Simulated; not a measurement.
# TaSeS: what a guessed cell relaxes into, part 2 of 2

The task: take a trial cell of TaSeS to zero force and stress.

DFT PBE, scalar-relativistic, plane waves, PAW. The steps go on from the part before.

## (6) Final relaxation

The end of the coarse run is the new start.

File input.yaml:

```yaml
crystal:
  lattice:
    - [3.4663207699, 2.525e-07, 0.0]
    - [-1.7331606036, 3.0019217181, 0.0]
    - [0.0, 0.0, 29.78516484]
  atoms:
    - { symbol: Ta, position: [0.0, 0.0, 0.2820852171] }
    - { symbol: Se, position: [0.6666666667, 0.3333333333, 0.3382713971] }
    - { symbol: S, position: [0.3333333333, 0.6666666667, 0.2327526466] }
  periodic: [true, true, false]
basis:
  ecutwfc: 420
kpoints:
  mp_grid: { grid: [18, 18, 1] }
hamiltonian:
  xc: pbe
scf:
  occupations: { method: gaussian, width: 0.1 }
output:
  forces: true
  stress: true
  eigenvalues: true
relax:
  adjacent_minimum: "off"
  f_tol: 0.01
  max_steps: 80
  cell: { stress_2d_tol: 0.02 }
```

The run is started by

```
$ dft run input.yaml --threads 1 --pin off --max-ram 2048MiB --backend cpu --events-out ev --progress --plain --runs-dir out
```

Standard output:

```text
Warning: RAYON_NUM_THREADS=1 ignored (pool sized by the plan → 1); use --threads N
Engine: dft, aarch64-unknown-linux-gnu
Pseudopotentials: kind: paw
Pseudopotential: Ta, paw, valence charge 13, recommended cutoff 420 eV (normal), Ta.paw
Pseudopotential: Se, paw, valence charge 16, recommended cutoff 420 eV (normal), Se.paw
Pseudopotential: S, paw, valence charge 6, recommended cutoff 420 eV (normal), S.paw
Functional definition: PBE
  parameter kappa = 0.804
  parameter beta = 0.06672455060314922
  exchange = pbe_x(kappa = kappa, mu = beta*pi^2/3)
  correlation = pbe_c(beta = beta)
Crystal: 3 atoms, lattice volume = 309.933 Å³
Basis set: ecut = 420 eV, 6033 PW (Γ), exchange–correlation on 48×48×400 points (8 copies of the dense FFT grid, shifted against one another)
Bands: 22, of which v1, the nominal top of the filled ones, is band 18 counted from 1 (17 counted from 0)
Symmetry: 6 space group operations
Space group: P3m1 (ITA 156), of the structure as read, at distance tolerance 6.8e-5 Å
k-points: 37 of 324 (time reversal used)
Non-local potential: Ta, projectors of the file, l = 0: 3, l = 1: 2, l = 2: 2, l = 3: 1
Non-local potential: Se, projectors of the file, l = 0: 2, l = 1: 2, l = 2: 3, l = 3: 1
Non-local potential: S, projectors of the file, l = 0: 2, l = 1: 2, l = 2: 2
PAW form: soft (Blöchl's): semilocal exchange-correlation on the pseudo side does not see the compensation charge
PAW one-centre angular grid: Ta, 590 points (default); XC on 64 Gauss nodes
PAW one-centre angular grid: Se, 590 points (default); XC on 64 Gauss nodes
PAW one-centre angular grid: S, 110 points (default); XC on 64 Gauss nodes
Initial density: superposition of atomic densities (neutral atoms: chi_scale 0, normalization atom), corrected by the library's trained network
Initial wavefunctions: pseudopotential atomic-orbital guess
Functional: x = pbe(κ = 0.804, μ = 0.2195149727645171), c = pbe(β = 0.06672455060314922)
SCF iter   1: F=—  HF=-16306.130930 eV  |F-HF|=—  |Δ(HF+E_count)|=         —  Δρ=1.04e-3  dr2=1.91e-2  ethr=1.77e-3  ⟨swp⟩=12.0  Hψ=5983  notcnv=0
preconditioner: auto → LDOS  [metal: Δε(μ)=0.090 eV  Ē_g=8.354 eV  σ=0.100 eV  W_gap=0.47  n_scr=16 (ndim 8)  ℏωp=8.7 eV  f_vac=0.768  D(μ)=1.32/eV (n_scr^D=8)  β→1.0]
SCF iter   2: F=—  HF=-16306.131387 eV  |F-HF|=—  |Δ(HF+E_count)|=   4.57e-4  Δρ=6.68e-4  dr2=7.96e-3  ethr=5.45e-5  ⟨swp⟩=2.9  Hψ=1956  notcnv=0  defer=1
SCF iter   3: F=—  HF=-16306.130700 eV  |F-HF|=—  |Δ(HF+E_count)|=   6.88e-4  Δρ=1.71e-4  dr2=4.64e-4  ethr=2.27e-5  ⟨swp⟩=2.9  Hψ=1171  notcnv=0  defer=1
SCF iter   4: F=—  HF=-16306.130682 eV  |F-HF|=—  |Δ(HF+E_count)|=   1.74e-5  Δρ=3.96e-5  dr2=7.58e-6  ethr=1.33e-6  ⟨swp⟩=3.1  Hψ=1397  notcnv=0  defer=1
SCF iter   5: F=—  HF=-16306.130638 eV  |F-HF|=—  |Δ(HF+E_count)|=   4.46e-5  Δρ=1.23e-5  dr2=6.75e-7  ethr=2.17e-8  ⟨swp⟩=4.2  Hψ=2011  notcnv=0  defer=1
SCF iter   6: F=-16306.130639 eV  HF=-16306.130639 eV  |F-HF|=2.74e-7  |Δ(HF+E_count)|=   1.16e-6  Δρ=3.97e-6  dr2=5.69e-8  ethr=2.86e-10  ⟨swp⟩=13.8  Hψ=5342  notcnv=0
SCF 1 converged in 6 iterations: F = -16306.130639 eV  dr2 = 5.69e-8
relax step   1: F+E_penalty+E_count = -16306.13063907 eV  Δ(F+E_penalty+E_count) = +0.000e0 eV  max|allowed force component| = 1.461e-1 eV/Å  Δτ_max = 0.0000 Å  P = -0.565 N/m  Ω = 309.933 Å³  fix = [c, alpha, beta]  reactions: c -0.000 N/m  (6 SCF iters, dr2 threshold 1.00e-7 eV, accepted)
Crystal: 3 atoms, lattice volume = 303.931 Å³
Basis set: ecut = 420 eV, 5919 PW (Γ), exchange–correlation on 48×48×400 points (8 copies of the dense FFT grid, shifted against one another)
Initial density: handed on by an earlier stage of this run
Initial wavefunctions: those handed on with the density
iter 1 solved again at ethr=5.27e-6 eV; its pass at ethr=3.10e-3 eV (dr2=1.85e-3 eV) is discarded
SCF iter   1: F=—  HF=-16306.131565 eV  |F-HF|=—  |Δ(HF+E_count)|=         —  Δρ=8.67e-4  dr2=1.77e-3  ethr=5.27e-6  ⟨swp⟩=4.1  Hψ=6746  notcnv=0
preconditioner: auto → LDOS  [insulator: Δε(μ)=0.128 eV  Ē_g=8.351 eV  σ=0.100 eV  W_gap=0.61  n_scr=18 (ndim 8)  ℏωp=8.8 eV  f_vac=0.766  D(μ)=1.28/eV (n_scr^D=8)  ε∞_Penn≈2.1  β→1.0]
SCF iter   2: F=—  HF=-16306.131367 eV  |F-HF|=—  |Δ(HF+E_count)|=   1.98e-4  Δρ=2.67e-4  dr2=4.80e-4  ethr=5.05e-6  ⟨swp⟩=3.1  Hψ=1656  notcnv=0
SCF iter   3: F=—  HF=-16306.131327 eV  |F-HF|=—  |Δ(HF+E_count)|=   3.99e-5  Δρ=1.02e-4  dr2=1.45e-4  ethr=1.37e-6  ⟨swp⟩=3.4  Hψ=1606  notcnv=0
SCF iter   4: F=—  HF=-16306.131251 eV  |F-HF|=—  |Δ(HF+E_count)|=   7.57e-5  Δρ=3.86e-5  dr2=9.99e-6  ethr=4.13e-7  ⟨swp⟩=2.7  Hψ=1141  notcnv=0
SCF iter   5: F=—  HF=-16306.131249 eV  |F-HF|=—  |Δ(HF+E_count)|=   2.37e-6  Δρ=7.79e-6  dr2=4.70e-7  ethr=2.85e-8  ⟨swp⟩=3.6  Hψ=1774  notcnv=0
SCF iter   6: F=-16306.131249 eV  HF=-16306.131249 eV  |F-HF|=1.07e-7  |Δ(HF+E_count)|=   3.79e-7  Δρ=2.12e-6  dr2=1.96e-8  ethr=8.57e-10  ⟨swp⟩=11.3  Hψ=4763  notcnv=0
the search or the solves at the SCF's close seem to have found levels that the self-consistency loop had missed (the run counts 1). By its estimate they hold under 1e-12 electrons; where the run keeps them, the occupations were computed again with them
SCF 2 converged in 6 iterations: F = -16306.131249 eV  dr2 = 1.96e-8
relax step   2: F+E_penalty+E_count = -16306.13124902 eV  Δ(F+E_penalty+E_count) = -6.099e-4 eV  max|allowed force component| = 3.001e-1 eV/Å  Δτ_max = 0.0413 Å  P = -0.267 N/m  Ω = 303.931 Å³  energy of the carried Pulay correction = +1.879e-4 eV  fix = [c, alpha, beta]  reactions: c -0.000 N/m  (6 SCF iters, dr2 threshold 3.00e-7 eV, accepted)
Crystal: 3 atoms, lattice volume = 305.789 Å³
Basis set: ecut = 420 eV, 5943 PW (Γ), exchange–correlation on 48×48×400 points (8 copies of the dense FFT grid, shifted against one another)
iter 1 solved again at ethr=1.95e-6 eV; its pass at ethr=3.10e-3 eV (dr2=6.82e-4 eV) is discarded
SCF iter   1: F=—  HF=-16306.135843 eV  |F-HF|=—  |Δ(HF+E_count)|=         —  Δρ=4.62e-4  dr2=7.07e-4  ethr=1.95e-6  ⟨swp⟩=4.8  Hψ=6465  notcnv=0
preconditioner: auto → LDOS  [insulator: Δε(μ)=0.121 eV  Ē_g=8.367 eV  σ=0.100 eV  W_gap=0.59  n_scr=18 (ndim 8)  ℏωp=8.8 eV  f_vac=0.768  D(μ)=1.27/eV (n_scr^D=8)  ε∞_Penn≈2.1  β→1.0]
SCF iter   2: F=—  HF=-16306.135727 eV  |F-HF|=—  |Δ(HF+E_count)|=   1.16e-4  Δρ=1.53e-4  dr2=1.30e-4  ethr=1.95e-6  ⟨swp⟩=2.1  Hψ=1195  notcnv=0
SCF iter   3: F=—  HF=-16306.135674 eV  |F-HF|=—  |Δ(HF+E_count)|=   5.30e-5  Δρ=4.10e-5  dr2=1.66e-5  ethr=3.72e-7  ⟨swp⟩=2.9  Hψ=1361  notcnv=0
SCF iter   4: F=—  HF=-16306.135674 eV  |F-HF|=—  |Δ(HF+E_count)|=   1.32e-7  Δρ=1.09e-5  dr2=1.03e-6  ethr=4.74e-8  ⟨swp⟩=3.2  Hψ=1530  notcnv=0
SCF iter   5: F=-16306.135674 eV  HF=-16306.135674 eV  |F-HF|=1.89e-7  |Δ(HF+E_count)|=   1.13e-8  Δρ=3.17e-6  dr2=2.89e-8  ethr=8.57e-10  ⟨swp⟩=12.1  Hψ=4882  notcnv=0
SCF 3 converged in 5 iterations: F = -16306.135674 eV  dr2 = 2.89e-8
relax step   3: F+E_penalty+E_count = -16306.13567377 eV  Δ(F+E_penalty+E_count) = -4.425e-3 eV  max|allowed force component| = 2.953e-2 eV/Å  Δτ_max = 0.0212 Å  P = -0.130 N/m  Ω = 305.789 Å³  energy of the carried Pulay correction = +1.293e-4 eV  fix = [c, alpha, beta]  reactions: c -0.000 N/m  (5 SCF iters, dr2 threshold 3.00e-7 eV, accepted)
Crystal: 3 atoms, lattice volume = 305.424 Å³
iter 1 solved again at ethr=1.26e-7 eV; its pass at ethr=3.10e-3 eV (dr2=4.40e-5 eV) is discarded
SCF iter   1: F=—  HF=-16306.135822 eV  |F-HF|=—  |Δ(HF+E_count)|=         —  Δρ=5.17e-5  dr2=4.23e-5  ethr=1.26e-7  ⟨swp⟩=3.1  Hψ=5509  notcnv=0
preconditioner: auto → LDOS  [insulator: Δε(μ)=0.121 eV  Ē_g=8.380 eV  σ=0.100 eV  W_gap=0.59  n_scr=18 (ndim 8)  ℏωp=8.8 eV  f_vac=0.768  D(μ)=1.26/eV (n_scr^D=8)  ε∞_Penn≈2.1  β→1.0]
SCF iter   2: F=—  HF=-16306.135767 eV  |F-HF|=—  |Δ(HF+E_count)|=   5.59e-5  Δρ=4.53e-5  dr2=3.47e-5  ethr=1.21e-7  ⟨swp⟩=2.1  Hψ=1067  notcnv=0
SCF iter   3: F=—  HF=-16306.135765 eV  |F-HF|=—  |Δ(HF+E_count)|=   1.76e-6  Δρ=5.81e-6  dr2=2.34e-7  ethr=9.91e-8  ⟨swp⟩=2.2  Hψ=1048  notcnv=0
SCF iter   4: F=-16306.135765 eV  HF=-16306.135765 eV  |F-HF|=3.54e-8  |Δ(HF+E_count)|=   3.49e-7  Δρ=2.06e-6  dr2=1.27e-8  ethr=1.56e-10  ⟨swp⟩=11.3  Hψ=5087  notcnv=0
SCF 4 converged in 4 iterations: F = -16306.135765 eV  dr2 = 1.27e-8
relax step   4: F+E_penalty+E_count = -16306.13576520 eV  Δ(F+E_penalty+E_count) = -9.143e-5 eV  max|allowed force component| = 8.914e-3 eV/Å  Δτ_max = 0.0006 Å  P = -0.032 N/m  Ω = 305.424 Å³  energy of the carried Pulay correction = +1.408e-4 eV  fix = [c, alpha, beta]  reactions: c -0.000 N/m  (4 SCF iters, dr2 threshold 5.45e-8 eV, accepted)
Crystal: 3 atoms, lattice volume = 305.273 Å³
iter 1 solved again at ethr=1.26e-8 eV; its pass at ethr=3.10e-3 eV (dr2=4.43e-6 eV) is discarded
SCF iter   1: F=—  HF=-16306.135844 eV  |F-HF|=—  |Δ(HF+E_count)|=         —  Δρ=1.68e-5  dr2=4.21e-6  ethr=1.26e-8  ⟨swp⟩=4.5  Hψ=6161  notcnv=0
preconditioner: auto → LDOS  [insulator: Δε(μ)=0.121 eV  Ē_g=8.383 eV  σ=0.100 eV  W_gap=0.59  n_scr=18 (ndim 8)  ℏωp=8.8 eV  f_vac=0.768  D(μ)=1.26/eV (n_scr^D=8)  ε∞_Penn≈2.1  β→1.0]
SCF iter   2: F=—  HF=-16306.135794 eV  |F-HF|=—  |Δ(HF+E_count)|=   4.93e-5  Δρ=1.44e-5  dr2=3.77e-6  ethr=1.20e-8  ⟨swp⟩=2.5  Hψ=1162  notcnv=0
SCF iter   3: F=—  HF=-16306.135791 eV  |F-HF|=—  |Δ(HF+E_count)|=   3.76e-6  Δρ=2.07e-6  dr2=2.86e-8  ethr=1.08e-8  ⟨swp⟩=2.6  Hψ=1105  notcnv=0
SCF iter   4: F=—  HF=-16306.135777 eV  |F-HF|=—  |Δ(HF+E_count)|=   1.38e-5  Δρ=6.02e-7  dr2=1.47e-9  ethr=4.33e-12  ⟨swp⟩=7.6  Hψ=5603  notcnv=0
SCF iter   5: F=-16306.135777 eV  HF=-16306.135777 eV  |F-HF|=2.30e-9  |Δ(HF+E_count)|=   1.79e-9  Δρ=1.87e-7  dr2=7.43e-11  ethr=4.19e-12  ⟨swp⟩=4.4  Hψ=3731  notcnv=0
SCF 5 converged in 5 iterations: F = -16306.135777 eV  dr2 = 7.43e-11
relax step   5: F+E_penalty+E_count = -16306.13577688 eV  Δ(F+E_penalty+E_count) = -1.168e-5 eV  max|allowed force component| = 4.540e-4 eV/Å  Δτ_max = 0.0004 Å  P = -0.001 N/m  Ω = 305.273 Å³  energy of the carried Pulay correction = +1.456e-4 eV  fix = [c, alpha, beta]  reactions: c -0.000 N/m  (5 SCF iters, dr2 threshold 1.52e-9 eV, accepted)
Initial wavefunctions: pseudopotential atomic-orbital guess (no wavefunctions were taken with the density)
iter 1 solved again at ethr=1.24e-7 eV; its pass at ethr=3.10e-3 eV (dr2=4.33e-5 eV) is discarded
SCF iter   1: F=—  HF=-16306.135786 eV  |F-HF|=—  |Δ(HF+E_count)|=         —  Δρ=7.80e-6  dr2=2.38e-8  ethr=1.24e-7  ⟨swp⟩=6.5  Hψ=9589  notcnv=0
preconditioner: auto → LDOS  [insulator: Δε(μ)=0.122 eV  Ē_g=8.383 eV  σ=0.100 eV  W_gap=0.59  n_scr=18 (ndim 8)  ℏωp=8.8 eV  f_vac=0.768  D(μ)=1.26/eV (n_scr^D=8)  ε∞_Penn≈2.1  β→1.0]
SCF iter   2: F=—  HF=-16306.135638 eV  |F-HF|=—  |Δ(HF+E_count)|=   1.48e-4  Δρ=1.07e-6  dr2=9.55e-9  ethr=6.80e-11  ⟨swp⟩=4.6  Hψ=2473  notcnv=0
SCF iter   3: F=—  HF=-16306.135638 eV  |F-HF|=—  |Δ(HF+E_count)|=   2.57e-9  Δρ=5.93e-7  dr2=3.79e-9  ethr=2.73e-11  ⟨swp⟩=3.0  Hψ=1635  notcnv=0
SCF iter   4: F=—  HF=-16306.135638 eV  |F-HF|=—  |Δ(HF+E_count)|=   1.69e-9  Δρ=1.45e-7  dr2=1.19e-10  ethr=1.08e-11  ⟨swp⟩=3.1  Hψ=1429  notcnv=0
SCF iter   5: F=—  HF=-16306.135638 eV  |F-HF|=—  |Δ(HF+E_count)|=  5.02e-10  Δρ=3.02e-8  dr2=7.64e-12  ethr=1.00e-12  ⟨swp⟩=2.2  Hψ=1486  notcnv=0
SCF iter   6: F=-16306.135638 eV  HF=-16306.135638 eV  |F-HF|=3.64e-12  |Δ(HF+E_count)|=  1.26e-10  Δρ=1.13e-8  dr2=2.75e-13  ethr=1.00e-12  ⟨swp⟩=14.1  Hψ=5705  notcnv=0
SCF 6 converged in 6 iterations: F = -16306.135638 eV  dr2 = 2.75e-13
relax step   6: F+E_penalty+E_count = -16306.13563834 eV  Δ(F+E_penalty+E_count) = +1.385e-4 eV  max|allowed force component| = 4.346e-4 eV/Å  Δτ_max = 0.0000 Å  P = -0.003 N/m  Ω = 305.273 Å³  fix = [c, alpha, beta]  reactions: c -0.000 N/m  stress off target by 2.77e-3 N/m on what of the cell is left free  SCF on the basis re-selected at this cell (its energy is not comparable with the rows above)  (6 SCF iters)
basis re-selected at this cell: Δ(F+E_penalty+E_count) = +1.385e-4 eV, ΔP = -0.002 N/m vs the last step (what re-selecting the basis moved, of the pressure what is left beyond the Pulay correction that the steps carried, after the strain that the cell walked since its last selection, with what the two solves' SCF thresholds leave and, on support functions, any second-order correction that the steps lacked; it is no measure of the basis error at this ecutwfc). This SCF's stress stands 2.77e-3 N/m from its target on what of the cell is left free (relax.cell.stress_2d_tol is 2.00e-2 N/m) and its largest allowed force component is 4.35e-4 eV/Å (relax.f_tol is 1.00e-2 eV/Å): within both
SCF converged after 6 iterations
Free energy (F): -16306.135638 eV
Harris-Foulkes:  -16306.135638 eV  (|F-HF|=3.64e-12)
Internal energy: -16306.129336 eV  (E = F + TS)
E sigma→0 (E₀):  -16306.132487 eV
Entropy (-TS):   -0.006302 eV (-2.101 meV/atom)
Fermi energy:    -4.830606 eV
--- Per-component energies (eV) ---
  E_band       = -1096.352957
  E_kinetic    = 590.409519
  E_local      = -67700.808802  (includes V_loc(G=0)·N_el)
  E_nonlocal   = -553.355991
  E_hartree    = 33427.864778
  E_xc         = -419.790771
  E_vxc        = -389.632032  (∫ρ·V_xc dr)
  E_paw        = -10907.943218  (= ΣΔE_a)
  E_vpaw       = 101.305234  (= ΣTr[D̂ρ^β])
  E_aug_tail   = -0.000423  (compensation charges beyond the density's cutoff)
  E_ewald      = 29257.495573
  E_smearing   = -0.006302  (= −TS)
  E_closure    = -0.000000  (closes the sum)
  Σ components = -16306.135638   (vs F -16306.135638, Δ=0.00e0)
--- Forces (eV/Å), atoms counted from 1 ---
  atom   1  Ta     0.00000000    -0.00000000     0.00043498
  atom   2  Se     0.00000000     0.00000000    -0.00001768
  atom   3  S     -0.00000000    -0.00000000    -0.00041614
  max |Σ_I F_I| component: 1.16e-6 eV/Å
--- 2D stress c σ (N/m, compression-positive) ---
       -0.002771      -0.000000       0.000000
       -0.000000      -0.002771      -0.000000
        0.000000      -0.000000      -0.000000
  P = ½ c Tr σ = -0.0028 N/m
--- Band table (eV; the first three rows and the last of 37) ---
  k-point 0: bands = ["-73.7141", "-52.6473", "-52.6473", "-52.6332", "-52.6332", "-52.6247", "-40.1569", "-40.1569", "-40.1513", "-19.4806", "-18.2072", "-10.9023", "-8.4460", "-8.4460", "-7.4245", "-5.2017", "-5.2017", "-4.7160", "-4.7160", "-4.5011", "-0.9249", "-0.9091"]
  k-point 1: bands = ["-73.7139", "-52.6473", "-52.6472", "-52.6332", "-52.6332", "-52.6247", "-40.1635", "-40.1584", "-40.1500", "-19.4386", "-18.1982", "-10.8503", "-8.6188", "-8.4265", "-7.2818", "-5.7027", "-5.4772", "-4.6544", "-4.4331", "-4.2869", "-1.1384", "-0.9311"]
  k-point 2: bands = ["-73.7131", "-52.6473", "-52.6470", "-52.6333", "-52.6332", "-52.6246", "-40.1825", "-40.1628", "-40.1463", "-19.3153", "-18.1718", "-10.6984", "-8.9572", "-8.3755", "-7.0586", "-6.5112", "-5.8659", "-4.7500", "-4.0251", "-3.9614", "-1.5094", "-0.9725"]
  k-point 36: bands = ["-73.7045", "-52.6461", "-52.6458", "-52.6339", "-52.6335", "-52.6234", "-40.3078", "-40.3041", "-40.1028", "-17.6787", "-17.6419", "-10.1386", "-9.9785", "-9.7844", "-8.3475", "-8.2720", "-8.2453", "-3.5379", "-3.3689", "-3.3313", "-0.7758", "-0.6201"]
--- Relaxed structure (5 steps of the walk, 5 accepted, 1 SCFs on fresh bases) ---
  F+E_penalty+E_count = -16306.13563834 eV   max|allowed force component| = 4.346e-4 eV/Å   (the final SCF, on the basis selected at the relaxed cell)
  cell:  # Å, volume = 305.2725 Å³
    - [3.440159071433058, 2.505820120909873e-7, 7.858954795861608e-83]
    - [-1.7200797527269172, 2.979265023629508, -1.2534370465362156e-81]
    - [6.752997883668743e-82, -1.2046758528183204e-80, 29.78516484]
  atoms:
    - { symbol: Ta, position: [-4.3815593294909156e-20, -2.190779664745436e-20, 0.28202555354880754] }
    - { symbol: Se, position: [0.6666666666666666, 0.3333333333333332, 0.3389326847558129] }
    - { symbol: S, position: [0.3333333333333333, 0.6666666666666664, 0.23215102249537936] }
```

Wall time 2.3 min (1 thread of Arm Neoverse V2, shared host); peak memory 0.59 GiB.

Relaxation path:

```tsv
step	energy from step 1 (eV/cell)	largest force component (eV/Å)	area (Å²)
1	0.0000	0.1461	10.406
2	-0.0006	0.3001	10.204
3	-0.0050	0.0295	10.266
4	-0.0051	0.0089	10.254
5	-0.0051	0.0005	10.249
6	-0.0050	0.0004	10.249
```

Step 1 is the start. The plane-wave basis is chosen anew at step 6, where the geometry repeats and the energy can jump.

```tsv
	before	after
a (Å)	3.466	3.440
b (Å)	3.466	3.440
γ (°)	120.0	120.0
area (Å²/atom)	3.47	3.42
thickness between outermost nuclei (Å)	3.14	3.18
shortest distance (Å)	2.483	2.480
layer group	p3m1 (No. 69)	p3m1 (No. 69)
```

## (7) Summary of results

What follows sums up all 2 parts. Changes of volume or cell count from the first structure of part 1.

| quantity | value |
| --- | --- |
| symmetry at the end (tolerance 0.05 Å) | layer group p3m1 (No. 69) |
| relaxed cell | a = 3.440 Å, b = 3.440 Å, γ = 120.0° |
| area | 3.42 Å²/atom |
| thickness between outermost nuclei | 3.18 Å |
| energy over the elements | -0.91 eV/atom |
| gap on the mesh | none (metal) |

The layer group p3m1 (No. 69) is kept, and the area per atom shrinks by 18.3 % from the first guess. A negative formation energy is needed for stability but isn't enough; other structures and compounds were not set against it here. No finished test with a distortion of lower symmetry is shown, so the end may be a saddle point. The runs treat Ta without spin-orbit coupling. A spin-polarised run here lost its starting moments, which speaks against magnetism, though one start doesn't rule it out. Other magnetic orders were not searched. The last relaxation has no spin, and with this many d or unpaired electrons a magnetic state may lie lower.
